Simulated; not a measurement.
Migration: a P vacancy in zincblende AlP, 63 atoms, charge 0

Theory: DFT, PBEsol, PAW, plane waves.

Command:

```sh
dft run in.yaml --threads 8 --pin off --max-ram 118750MiB --runs-dir r --events-out ev --progress --plain --backend cuda --devices 0, --max-vram 170GiB
```

The input less its lattice and atoms (starting moments on atoms near the defect: 1 μB in all):

```yaml
crystal:
  symmetry: { detect: false }
kpoints:
  mp_grid: { grid: [1, 1, 1], shift: [0.25, 0.25, 0.25] }
hamiltonian:
  xc: pbesol
magnetization:
  spin_polarized: true
scf:
  occupations: { method: fermi_dirac, width: 0.01 }
neb:
  images: 5
  f_tol: 0.06
  max_iterations: 90
  relax_end_points: true
```

First end, relaxed:

```xyz
63
Lattice="10.9400 0.0000 0.0000 0.0000 10.9400 0.0000 0.0000 0.0000 10.9400" Properties=species:S:1:pos:R:3 pbc="T T T"
Al    0.0065   10.9337    0.0038
Al   10.9308   10.9214    5.4768
Al   10.9336    5.4655   10.9334
Al   10.9357    5.4623    5.4712
Al    5.4808   10.9177   10.9264
Al    5.4742   10.9219    5.4711
Al    5.4747    5.4624   10.9328
Al    5.5106    5.5211    5.5202
Al    2.7358    2.7224   10.9295
Al    2.7353    2.7218    5.4639
Al    2.7751    8.1897   10.9138
Al    2.7508    8.1809    5.4652
Al    8.2017    2.7595   10.9162
Al    8.1879    2.7432    5.4682
Al    8.2127    8.2044    0.0072
Al    8.0982    8.0833    5.6868
Al    2.7351   10.9204    2.7312
Al    2.7756   10.9046    8.1999
Al    2.7319    5.4534    2.7297
Al    2.7526    5.4562    8.1896
Al    8.2019   10.9045    2.7721
Al    8.2143   10.9350    8.2137
Al    8.1889    5.4573    2.7533
Al    8.1167    5.6674    8.1101
Al   10.9309    2.7227    2.7333
Al   10.9174    2.7584    8.2013
Al   10.9145    8.1909    2.7714
Al    0.0123    8.2055    8.2115
Al    5.4665    2.7254    2.7349
Al    5.4704    2.7426    8.1868
Al    5.4691    8.1803    2.7514
Al    5.6835    8.0754    8.0838
P     1.3721    1.3608    1.3701
P     1.3657    1.3522    6.8420
P     1.3650    6.8336    1.3630
P     1.3719    6.8297    6.8396
P     6.8432    1.3522    1.3639
P     6.8416    1.3584    6.8400
P     6.8415    6.8302    1.3695
P     4.1043    4.0919    1.3576
P     4.1080    4.0978    6.8144
P     4.1189    9.5572    1.3684
P     4.1803    9.4901    6.8396
P     9.5666    4.1060    1.3718
P     9.5069    4.1658    6.8415
P     9.5770    9.5671    1.3832
P     9.5613    9.5494    6.8499
P     4.1044    1.3481    4.1013
P     4.1201    1.3612    9.5651
P     4.1024    6.8080    4.1010
P     4.1809    6.8299    9.5000
P     9.5659    1.3623    4.1168
P     9.5771    1.3720    9.5767
P     9.5023    6.8314    4.1792
P     9.5689    6.8448    9.5654
P     1.3603    4.0912    4.1017
P     1.3716    4.1050    9.5673
P     1.3701    9.5587    4.1144
P     1.3880    9.5672    9.5763
P     6.8127    4.1037    4.1132
P     6.8456    4.1681    9.5019
P     6.8447    9.4902    4.1794
P     6.8486    9.5418    9.5520
```

The last end differs by the jump below and was relaxed too.

Atom 43 (P) jumps. The converged band:

```
image  path length (Å)  energy (eV)  x of the mover (Å)  y (Å)  z (Å)
    0             0.00        0.000               4.180  9.490  6.840
    1             1.07        0.482               4.328  9.311  6.689
    2             2.13        1.819               4.911  8.697  6.399
    3             3.20        2.165               5.521  8.049  6.313
    4             4.00        1.623               6.042  7.572  6.569
    5             4.79        0.230               6.518  7.133  6.840
    6             5.59        0.000               6.768  6.904  6.842
```

Highest image (3):

```xyz
63
Lattice="10.9400 0.0000 0.0000 0.0000 10.9400 0.0000 0.0000 0.0000 10.9400" Properties=species:S:1:pos:R:3 pbc="T T T"
Al    0.0217   10.9367   10.9362
Al    0.0313   10.9022    5.5218
Al   10.8818    5.4697   10.9205
Al    0.0518    5.4755    5.4903
Al    5.4848    0.0907    0.0475
Al    5.5484   10.6505    5.4379
Al    5.4751    5.4606   10.9341
Al    5.3477    5.6810    5.4335
Al    2.7348    2.7131   10.9389
Al    2.7650    2.6945    5.5249
Al    2.6320    8.1923    0.0697
Al    3.0035    8.1119    5.4219
Al    8.1975    2.7925   10.9139
Al    8.1829    2.6866    5.4932
Al    8.2190    8.2053   10.9359
Al    7.9946    8.2420    5.5076
Al    2.7344   10.9327    2.7697
Al    2.9979   10.7073    8.2314
Al    2.6419    5.3567    2.6014
Al    2.7403    5.4950    8.2540
Al    8.2940    0.0561    2.6210
Al    8.1844   10.9316    8.2528
Al    8.2087    5.4672    2.7865
Al    8.2956    5.4317    8.1606
Al   10.9341    2.7208    2.7553
Al    0.0861    2.6461    8.2293
Al   10.9242    8.1944    2.8699
Al    0.0279    8.2254    8.1630
Al    5.4795    2.7456    2.8683
Al    5.4572    2.7229    8.1565
Al    5.4602    8.1900    2.6054
Al    4.9513    8.7295    8.4635
P     1.3712    1.3608    1.3922
P     1.5047    1.2256    6.9154
P     1.2445    6.8178    1.4069
P     1.4743    6.8887    6.8224
P     6.8505    1.4731    1.4034
P     6.7783    1.2528    6.8195
P     6.8829    6.7970    1.3385
P     4.1335    4.0288    1.3643
P     4.1216    4.1812    6.8379
P     4.0706    9.6112    1.3322
P     5.5212    8.0491    6.3129
P     9.5606    4.1070    1.3953
P     9.6493    4.0237    6.8305
P     9.6464    9.5364    1.3643
P     9.4969    9.5446    6.8409
P     4.1390    1.2571    4.2142
P     4.1087    1.3958    9.5679
P     4.0234    6.7467    3.8143
P     4.0488    6.8698    9.6711
P     9.5962    1.3407    4.1316
P     9.5688    1.3731    9.5965
P     9.4939    6.8406    4.2397
P     9.5739    6.8616    9.5140
P     1.3852    4.0563    4.1250
P     1.3620    4.1058    9.5957
P     1.4664    9.5322    4.2068
P     1.3675    9.5785    9.5645
P     6.8232    4.1912    4.2375
P     6.8305    4.1358    9.4876
P     6.9210    9.5778    3.8701
P     6.8180    9.6122    9.6559
```

Q: What are the barriers forward and back?

A: 2.165 eV forward and 2.165 eV back, at the single k point (¼, ¼, ¼) without its symmetry partners. The one k point singles out an axis, so the ends can be distorted along it and jumps that symmetry makes equal can differ. At the first end the four neighbours lie 2.10, 2.11, 2.15, 2.29 Å from the vacant site; one stands apart, as that axis makes it, so a match with measurement can be chance. The highest image climbed; that it is a first-order saddle isn't proved.

Time: 59 s of wall time on one NVIDIA GB200 with 8 processor threads, on a host shared with other runs; peak host memory 2.8 GiB.
